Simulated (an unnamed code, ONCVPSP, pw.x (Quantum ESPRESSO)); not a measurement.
**From atom to crystal: ONCV potential for Au**

Au, optimised norm-conserving Vanderbilt (ONCV), made with ONCVPSP 4.0.1.1 (patched build) (PBE, scalar-relativistic). Core [Kr] 4d10 4f14, reference 5s2 5p6 5d10 6p1. Waves: 5s: rc 1.45 bohr, ncon 5, nbas 8, qcut 7.7 1/bohr, 1 projector; 5p+6p: rc 1.65 bohr, ncon 5, nbas 8, qcut 8.2 1/bohr, 2 projectors; 5d: rc 1.95 bohr, ncon 4, nbas 9, qcut 8.2 1/bohr, 2 projectors, debl 2.3 Ha. Local part: polynomial inside 1.35 bohr (lpopt 3, dvloc0 6 Ha). Core correction: Teter function fitted to the true core (icmod 2), fcfact 0.4.

Crystal test: sc Au in pw.x 7.5, no spin, 12³ k-points, Fermi–Dirac smearing 0.01 Ry, cutoffs 170/680 Ry. The reference is all-electron LAPW (unnamed code) with the same functional, mesh and smearing; V0 and B0 come from Birch–Murnaghan fits to the pressures at five volumes. Errors are pseudo minus all-electron; Δ is the rms difference of the E(V) curves that follow from these fits, minima aligned, over ±6 % about the mean V0. Mesh and smearing are coarse, so the numbers serve the comparison and aren't converged zero-temperature values; the lattice is a test structure that the element need not adopt.

```tsv
V (Å³/atom)	P all-electron (GPa)	P pseudo (GPa)
19.753	5.83	3.35
20.273	2.51	0.23
20.793	-0.30	-2.39
21.313	-2.67	-4.62
21.833	-4.67	-6.45
```

All-electron: a0 = 2.747 Å (V0 = 20.73 Å³/atom), B0 = 104.8 GPa.

Pseudopotential: mean pressure error (GPa): -2.11; a0 (Å): 2.729; a0 error (%): -0.68; B0 error (%): +5.2; Δ (meV/atom): 9.8. This is a poor potential for the solid.

At the middle volume, how do free energy and pressure move when the wave cutoff is lowered (ecutrho kept at four times it)?

```
cutoff (Ry)  shift of F (meV/atom)  shift of P (GPa)
         76                  +41.4             -0.24
        102                  +22.7             +0.07
        136                  +11.5             -0.35
```

Input at the middle volume:

```
&control
  calculation='scf', prefix='x', pseudo_dir='./', outdir='./tmp', tstress=.true., disk_io='none'
/
&system
  ibrav=0, nat=1, ntyp=1, ecutwfc=170, ecutrho=680, nbnd=18,
  occupations='smearing', smearing='fd', degauss=0.01
/
&electrons
  conv_thr=1e-09, mixing_beta=0.4, electron_maxstep=70
/
ATOMIC_SPECIES
Au 1.0 Au.UPF
CELL_PARAMETERS angstrom
  2.74982919 0.00000000 0.00000000
  0.00000000 2.74982919 0.00000000
  0.00000000 0.00000000 2.74982919
ATOMIC_POSITIONS crystal
Au 0.0000 0.0000 0.0000
K_POINTS automatic
12 12 12 0 0 0
```

```bash
pw.x < Au.scf.in > Au.scf.out
```

Lines of the output:

```
Message from routine setup:
     using ibrav=0 with symmetry is DISCOURAGED, use correct ibrav instead
     lattice parameter (alat)  =       5.1964  a.u.
     unit-cell volume          =     140.3181 (a.u.)^3
     number of electrons       =        19.00
     number of Kohn-Sham states=           18
     kinetic-energy cutoff     =     170.0000  Ry
     charge density cutoff     =     680.0000  Ry
     scf convergence threshold =      1.0E-09
     Exchange-correlation= PBE
     number of k points=    84  Fermi-Dirac smearing, width (Ry)=  0.0100
     iteration #  1     ecut=   170.00 Ry     beta= 0.40
     total energy              =    -308.22909018 Ry
     estimated scf accuracy    <       0.14252015 Ry
     iteration #  2     ecut=   170.00 Ry     beta= 0.40
     total energy              =    -308.25951095 Ry
     estimated scf accuracy    <       0.00365351 Ry
     iteration #  3     ecut=   170.00 Ry     beta= 0.40
     total energy              =    -308.25986697 Ry
     estimated scf accuracy    <       0.00103471 Ry
     iteration #  4     ecut=   170.00 Ry     beta= 0.40
     total energy              =    -308.25995669 Ry
     estimated scf accuracy    <       0.00003587 Ry
     iteration #  5     ecut=   170.00 Ry     beta= 0.40
     total energy              =    -308.25995414 Ry
     estimated scf accuracy    <       0.00003402 Ry
     iteration #  6     ecut=   170.00 Ry     beta= 0.40
     total energy              =    -308.25993671 Ry
     estimated scf accuracy    <       0.00002291 Ry
     iteration #  7     ecut=   170.00 Ry     beta= 0.40
     total energy              =    -308.25994115 Ry
     estimated scf accuracy    <       0.00003022 Ry
     iteration #  8     ecut=   170.00 Ry     beta= 0.40
     total energy              =    -308.25994074 Ry
     estimated scf accuracy    <       0.00000469 Ry
     iteration #  9     ecut=   170.00 Ry     beta= 0.40
     total energy              =    -308.25994185 Ry
     estimated scf accuracy    <       0.00000019 Ry
     iteration # 10     ecut=   170.00 Ry     beta= 0.40
     total energy              =    -308.25994170 Ry
     estimated scf accuracy    <       0.00000036 Ry
     iteration # 11     ecut=   170.00 Ry     beta= 0.40
     the Fermi energy is    15.3013 ev
!    total energy              =    -308.25994176 Ry
     estimated scf accuracy    <          2.2E-10 Ry
     smearing contrib. (-TS)   =      -0.00195504 Ry
     The total energy is F=E-TS. E is the sum of the following terms:
     one-electron contribution =    -109.67454759 Ry
     hartree contribution      =      62.85885982 Ry
     xc contribution           =     -64.33282933 Ry
     ewald contribution        =    -197.10946962 Ry
     convergence has been achieved in  11 iterations
          total   stress  (Ry/bohr**3)                   (kbar)     P=      -23.85
     Message from routine punch:
     Nothing written, as per user request (disk_io='none')
```

The run at the middle volume (84 k-points, 11 iterations) took about 3.7 min on one core of a shared host (Neoverse-N1, 64 threads, 124 GiB, load 54).
